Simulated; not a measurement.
Level of theory: DFT PBE, scalar-relativistic, plane waves, PAW. All cells share a 420 eV cutoff and Γ-centred k meshes spaced at most about 0.3 Å⁻¹ (2π included). No spin polarisation in the final relaxations.

Temperature and zero-point effects are left out.

Two forms of Zn3SeS2 were relaxed alike.

A.

```
CELL_PARAMETERS angstrom
3.91728 0.00000 0.00000
-1.95864 3.39246 0.00000
0.00000 0.00000 9.59962
ATOMIC_POSITIONS crystal
Zn 0.00000 0.00000 0.01016
Zn 0.33333 0.66667 0.65708
Zn 0.66667 0.33333 0.33318
Se 0.33333 0.66667 0.91523
S 0.66667 0.33333 0.57925
S 0.00000 0.00000 0.25511
```

B.

```
CELL_PARAMETERS angstrom
3.91584 0.00000 0.00000
-1.95792 3.39122 0.00000
0.00000 0.00000 19.21941
ATOMIC_POSITIONS crystal
Zn 0.00000 0.00000 0.00510
Zn 0.00000 0.00000 0.50510
Zn 0.33333 0.66667 0.16671
Zn 0.66667 0.33333 0.66671
Zn 0.66667 0.33333 0.32846
Zn 0.33333 0.66667 0.82846
Se 0.66667 0.33333 0.45742
Se 0.33333 0.66667 0.95742
S 0.00000 0.00000 0.12771
S 0.00000 0.00000 0.62771
S 0.33333 0.66667 0.28960
S 0.66667 0.33333 0.78960
```

Question: Which would you expect to be lower, and how large is the difference?

Answer: They are level within the accuracy (1 meV/atom apart, with A the lower in these runs). A has Se and S ordered on zinc blende sites, space group P3m1 (No. 156), 21.3 Å³/atom and a gap of 1.43 eV on its mesh; B has space group P6_3mc (No. 186), 21.3 Å³/atom and a gap of 1.45 eV. In A, around Zn on its first site lie 1 S at 2.35 Å and 3 Se at 2.44 Å; Se is surrounded by 4 Zn at 2.44–2.48 Å; around S on its first site lie 4 Zn at 2.36–2.38 Å; 3 more sites not described. In B, Zn on its first site has 1 S at 2.36 Å and 3 Se at 2.44 Å; around Se lie 4 Zn at 2.44–2.48 Å; S on its first site is surrounded by 4 Zn at 2.36–2.38 Å; 3 more sites not described. Both come from invented guesses.

Kohn–Sham gaps at this level usually fall short of measured ones. Cells relaxed within their symmetry can be saddle points.

Run times: of two of the runs behind this (PBE cell relaxation; inputs of 6 to 12 atoms), the shorter took 80 s of wall time and the longer 3.7 min, on one thread of Arm Neoverse V2. Launch command: `dft run input.yaml --threads 1 --pin off --max-ram 2560MiB --backend cpu --events-out ev --progress --plain --runs-dir out`. The hosts were shared, and the program was a development build.
